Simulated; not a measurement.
An input:

```yaml
crystal:
  lattice:
    - [4.4491659186, 0.0, 0.0]
    - [0.0, 4.4491659186, 0.0]
    - [0.0, 0.0, 4.4491659186]
  atoms:
    - { symbol: Mn, position: [0.0, 1.0, 0.0], spin: 0.358 }
    - { symbol: Mn, position: [0.5, 0.5, 0.5], spin: 0.358 }
    - { symbol: Mn, position: [0.25, 0.0, 0.5], spin: 0.066 }
    - { symbol: Mn, position: [0.75, 0.0, 0.5], spin: 0.066 }
    - { symbol: Mn, position: [0.5, 0.25, 1.0], spin: 0.066 }
    - { symbol: Mn, position: [0.5, 0.75, 1.0], spin: 0.066 }
    - { symbol: Mn, position: [1.0, 0.5, 0.25], spin: 0.066 }
    - { symbol: Mn, position: [1.0, 0.5, 0.75], spin: 0.066 }
hamiltonian:
  xc: rpbe
  pseudopotentials:
    kind: paw
    paw:
      Mn: "pseudopotentials/Mn.paw"
basis:
  ecutwfc: 420
  fft_grid_basis: typed
kpoints:
  mp_grid: { grid: [8, 8, 8], shift: [0, 0, 0] }
magnetization:
  spin_polarized: true
scf:
  occupations: { method: fermi_dirac, width: 0.05 }
```

Terminal output

```
Engine: dft, x86_64-unknown-linux-gnu
Pseudopotentials: kind: paw
Pseudopotential: Mn, paw, valence charge 15, recommended cutoff 420 eV (normal) 
Functional definition: RPBE
  parameter kappa = 0.804
  parameter beta = 0.06672455060314922
  exchange = rpbe_x(kappa = kappa, mu = beta*pi^2/3)
  correlation = pbe_c(beta = beta)
Crystal: 8 atoms, lattice volume = 88.072 Å³
Basis set: ecut = 420 eV, 1743 PW (Γ)
Bands: 73, of which v1, the nominal top of the filled ones, is band 60 counted from 1 (59 counted from 0)
Symmetry: 48 space group operations
Space group: Pm-3n (ITA 223), of the structure as read, at distance tolerance 4.4e-5 Å
Magnetic group: BNS 223.104 (UNI 1606), of the structure as read, at distance tolerance 4.4e-5 Å
k-points: 35 of 512
Non-local potential: Mn, projectors of the file, l = 0: 3, l = 1: 2, l = 2: 3, l = 3: 1
PAW form: soft (Blöchl's): semilocal exchange-correlation on the pseudo side does not see the compensation charge
PAW frozen core: Mn, regenerated for the run's functional, and the local potential with it (the file was generated under x = pbe(κ = 0.804, μ = 0.2195149727645171), c = pbe(β = 0.06672455060314922))
PAW one-centre angular grid: Mn, 590 points (default); XC on 64 Gauss nodes
Initial density: superposition of atomic densities (chi_scale 0.1, normalization cell)
Starting moments: Σ|m| = 1.112 μB on 8 of 8 sites
Initial wavefunctions: pseudopotential atomic-orbital guess
Functional: x = rpbe, c = pbe(β = 0.06672455060314922)
SCF iter   1: F=—  HF=-31225.738792 eV  |F-HF|=—  |Δ(HF+E_count)|=         —  Δρ=6.94e-2 (↑6.94e-2 ↓5.92e-2)  dr2=9.97e0  dr2_m=6.78e-2  M=0.502 μB ∫|m|=0.542 μB  β_m=0.30  ethr=3.10e-3  ⟨swp⟩=4.6  Hψ=15040  notcnv=0
Mixer restart at iter 1: flushing history
spin=Collinear: Kerker preconditioning applied to the charge; magnetization (m = ρ↑ − ρ↓) channel mixes plain (no charge-response kernel on spin).
SCF iter   2: F=—  HF=-31222.087763 eV  |F-HF|=—  |Δ(HF+E_count)|=    3.65e0  Δρ=2.87e-2 (↑2.87e-2 ↓2.78e-2)  dr2=2.01e0  dr2_m=1.10e-2  M=0.756 μB ∫|m|=0.773 μB  β_m=0.40  ethr=3.10e-3  ⟨swp⟩=3.0  Hψ=9148  notcnv=0  defer=7
SCF iter   3: F=—  HF=-31225.163797 eV  |F-HF|=—  |Δ(HF+E_count)|=    3.08e0  Δρ=1.06e-2 (↑9.48e-3 ↓1.06e-2)  dr2=1.36e-1  dr2_m=1.62e-2  M=1.099 μB ∫|m|=1.107 μB  β_m=0.68  ethr=1.68e-3  ⟨swp⟩=2.5  Hψ=7916  notcnv=0  defer=7
SCF iter   4: F=—  HF=-31227.070824 eV  |F-HF|=—  |Δ(HF+E_count)|=    1.91e0  Δρ=1.01e-2 (↑1.01e-2 ↓4.62e-3)  dr2=6.14e-2  dr2_m=2.92e-2  M=1.572 μB ∫|m|=1.583 μB  β_m=0.84  ethr=1.14e-4  ⟨swp⟩=3.0  Hψ=11467  notcnv=0
SCF iter   5: F=—  HF=-31227.104478 eV  |F-HF|=—  |Δ(HF+E_count)|=   3.37e-2  Δρ=9.81e-3 (↑9.81e-3 ↓5.74e-3)  dr2=9.81e-2  dr2_m=2.33e-2  M=1.903 μB ∫|m|=1.922 μB  β_m=0.78  ethr=5.12e-5  ⟨swp⟩=3.1  Hψ=10603  notcnv=0
SCF iter   6: F=—  HF=-31227.099848 eV  |F-HF|=—  |Δ(HF+E_count)|=   4.63e-3  Δρ=4.96e-3 (↑1.58e-3 ↓4.96e-3)  dr2=1.54e-2  dr2_m=4.79e-3  M=2.301 μB ∫|m|=2.342 μB  β_m=0.89  ethr=5.12e-5  ⟨swp⟩=3.0  Hψ=9899  notcnv=0
SCF iter   7: F=—  HF=-31227.098998 eV  |F-HF|=—  |Δ(HF+E_count)|=   8.50e-4  Δρ=1.14e-3 (↑9.81e-4 ↓1.14e-3)  dr2=2.17e-3  dr2_m=2.84e-4  M=2.690 μB ∫|m|=2.761 μB  β_m=0.93  ethr=1.28e-5  ⟨swp⟩=2.0  Hψ=7963  notcnv=0
SCF iter   8: F=—  HF=-31227.099157 eV  |F-HF|=—  |Δ(HF+E_count)|=   1.60e-4  Δρ=7.78e-4 (↑7.78e-4 ↓7.08e-4)  dr2=1.26e-4  dr2_m=3.95e-4  M=2.639 μB ∫|m|=2.708 μB  β_m=0.96  ethr=1.81e-6  ⟨swp⟩=2.3  Hψ=8245  notcnv=0
SCF iter   9: F=—  HF=-31227.099236 eV  |F-HF|=—  |Δ(HF+E_count)|=   7.84e-5  Δρ=8.43e-4 (↑8.43e-4 ↓5.64e-4)  dr2=6.16e-5  dr2_m=3.95e-4  M=2.665 μB ∫|m|=2.736 μB  β_m=0.98  ethr=1.05e-7  ⟨swp⟩=2.0  Hψ=8686  notcnv=0
SCF iter  10: F=—  HF=-31227.099360 eV  |F-HF|=—  |Δ(HF+E_count)|=   1.24e-4  Δρ=6.62e-4 (↑5.75e-4 ↓6.62e-4)  dr2=2.80e-5  dr2_m=2.97e-4  M=2.650 μB ∫|m|=2.720 μB  β_m=0.19  ethr=5.14e-8  ⟨swp⟩=2.6  Hψ=9113  notcnv=0
SCF iter  11: F=—  HF=-31227.099455 eV  |F-HF|=—  |Δ(HF+E_count)|=   9.57e-5  Δρ=5.75e-4 (↑5.75e-4 ↓5.29e-4)  dr2=4.80e-6  dr2_m=2.45e-4  M=2.676 μB ∫|m|=2.748 μB  β_m=0.31  ethr=2.33e-8  ⟨swp⟩=2.1  Hψ=9143  notcnv=0
SCF iter  12: F=—  HF=-31227.099711 eV  |F-HF|=—  |Δ(HF+E_count)|=   2.56e-4  Δρ=4.19e-4 (↑4.19e-4 ↓4.04e-4)  dr2=5.56e-6  dr2_m=1.34e-4  M=2.743 μB ∫|m|=2.824 μB  β_m=0.68  ethr=4.00e-9  ⟨swp⟩=4.3  Hψ=13555  notcnv=0
SCF iter  13: F=—  HF=-31227.099909 eV  |F-HF|=—  |Δ(HF+E_count)|=   1.98e-4  Δρ=1.64e-4 (↑1.28e-4 ↓1.64e-4)  dr2=9.72e-6  dr2_m=1.47e-5  M=2.808 μB ∫|m|=2.920 μB  β_m=0.86  ethr=4.00e-9  ⟨swp⟩=4.6  Hψ=16852  notcnv=0
SCF iter  14: F=—  HF=-31227.099913 eV  |F-HF|=—  |Δ(HF+E_count)|=   3.23e-6  Δρ=6.17e-5 (↑6.17e-5 ↓4.06e-5)  dr2=9.07e-6  dr2_m=4.15e-7  M=2.784 μB ∫|m|=2.889 μB  β_m=0.93  ethr=4.00e-9  ⟨swp⟩=3.0  Hψ=11282  notcnv=0
SCF iter  15: F=—  HF=-31227.099913 eV  |F-HF|=—  |Δ(HF+E_count)|=   5.28e-7  Δρ=2.40e-5 (↑2.40e-5 ↓2.03e-5)  dr2=1.04e-6  dr2_m=6.71e-8  M=2.787 μB ∫|m|=2.893 μB  β_m=0.97  ethr=4.00e-9  ⟨swp⟩=2.0  Hψ=7931  notcnv=0
SCF iter  16: F=—  HF=-31227.099913 eV  |F-HF|=—  |Δ(HF+E_count)|=   1.75e-7  Δρ=2.38e-5 (↑2.38e-5 ↓9.27e-6)  dr2=3.26e-7  dr2_m=1.70e-7  M=2.789 μB ∫|m|=2.896 μB  β_m=0.98  ethr=8.70e-10  ⟨swp⟩=2.6  Hψ=9307  notcnv=0
SCF iter  17: F=—  HF=-31227.099913 eV  |F-HF|=—  |Δ(HF+E_count)|=   8.36e-8  Δρ=1.00e-5 (↑1.00e-5 ↓7.57e-6)  dr2=2.56e-7  dr2_m=7.92e-9  M=2.788 μB ∫|m|=2.894 μB  β_m=0.99  ethr=2.72e-10  ⟨swp⟩=2.1  Hψ=8533  notcnv=0
SCF iter  18: F=—  HF=-31227.099913 eV  |F-HF|=—  |Δ(HF+E_count)|=   5.19e-8  Δρ=2.78e-6 (↑2.78e-6 ↓2.49e-6)  dr2=2.83e-9  dr2_m=4.84e-9  M=2.788 μB ∫|m|=2.894 μB  β_m=0.96  ethr=2.13e-10  ⟨swp⟩=2.0  Hψ=6568  notcnv=0
SCF iter  19: F=-31227.099913 eV  HF=-31227.099913 eV  |F-HF|=2.91e-11  |Δ(HF+E_count)|=  9.64e-10  Δρ=2.32e-7 (↑2.18e-7 ↓2.32e-7)  dr2=8.26e-11  dr2_m=1.20e-11  M=2.787 μB ∫|m|=2.894 μB  ethr=2.36e-12  ⟨swp⟩=1.8  Hψ=15486  notcnv=0
SCF 1 converged in 19 iterations: F = -31227.099913 eV  dr2 = 8.26e-11
SCF converged after 19 iterations
Magnetization: 2.7874 μB (61.3937 up, 58.6063 down)
Absolute magnetization: 2.8964 μB (∫|ρ↑−ρ↓|, with the PAW one-centre terms)
Spin contamination: 0.0310 ħ² per cell (⟨S²⟩ above its minimum at these occupations)
Per-site moments (μB) at R_I (Å): [(0.15650200147498652, 1.02595323570763), (0.15650200147498694, 1.02595323570763), (0.4005069384752346, 0.9176404707112501), (0.40050693847523455, 0.9176404707112501), (0.40050693847523444, 0.9176404707112501), (0.4005069384752342, 0.9176404707112501), (0.4005069384752346, 0.9176404707112501), (0.4005069384752349, 0.9176404707112501)]
Free energy (F): -31227.099913 eV
Harris-Foulkes:  -31227.099913 eV  (|F-HF|=2.91e-11)
Internal energy: -31226.994144 eV  (E = F + TS)
E sigma→0 (E₀):  -31227.047029 eV
Entropy (-TS):   -0.105769 eV (-13.221 meV/atom)
Fermi energy:    20.075746 eV
--- Per-component energies (eV) ---
  E_band       = -1319.987254
  E_kinetic    = 2461.829749
  E_local      = -12761.469081  (includes V_loc(G=0)·N_el)
  E_nonlocal   = 1884.914171
  E_hartree    = 5309.170936
  E_xc         = -925.337054
  E_vxc        = -1184.373227  (∫ρ·V_xc dr)
  E_paw        = -10407.726854  (= ΣΔE_a)
  E_vpaw       = -2339.230965  (= ΣTr[D̂ρ^β])
  E_aug_tail   = -0.000073  (compensation charges beyond the density's cutoff)
  E_ewald      = -16787.978436
  E_core_change = -0.397501  (= ΣΔE_core)
  E_smearing   = -0.105769  (= −TS)
  E_closure    = 0.000000  (closes the sum)
  Σ components = -31227.099913   (vs F -31227.099913, Δ=0.00e0)
```

Command:

```sh
dft run input.yaml --threads 4 --pin off --max-ram 8192MiB --backend cpu --events-out ev --progress --plain --runs-dir out
```

On 4 threads of Intel(R) Xeon(R) 6975P-C (Granite Rapids) (shared host) this took about 10 s of wall time and 39 s of CPU time, with 0.77 GiB at the peak.
